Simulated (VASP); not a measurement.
BaO:

```xyz
4
Lattice="3.9462 0.0000 0.0000 0.0000 3.9462 0.0000 0.0000 0.0000 5.6355" Properties=species:S:1:pos:R:3 pbc="T T T"
Ba    0.0000    0.0000    0.0000
Ba    1.9731    1.9731    2.8177
O     1.9731    1.9731    0.0000
O     0.0000    0.0000    2.8177
```

The cell was built by a generator and isn't the measured one.

Program: VASP 6.6.1. Alike in all runs: potentials or basis VASP PAW PBE potentials, release 64 (Ba_sv, O); cell as given; cutoff (eV) 520; smearing gaussian 0.02 eV. Hardware: 1 thread of Intel(R) Xeon(R) Platinum 8488C (Sapphire Rapids), with other jobs on the host.

Problem. Order these runs on this cell by their wall time, lowest first.
A. task band structure; level PBE; spin non-collinear, zero start, SOC; k mesh 6 × 6 × 5
B. task band structure; level PBE; spin off; k mesh 6 × 6 × 5
C. task electrostatic potential; level PBE; spin off; k mesh 6 × 6 × 5
D. task band structure; level PBE0; spin off; k mesh 5 × 5 × 3; grid for exact exchange (PRECFOCK) Fast; exchange at q = 0 truncated

Solution. C (44 s), B (160 s), A (1300 s), D (5800 s).
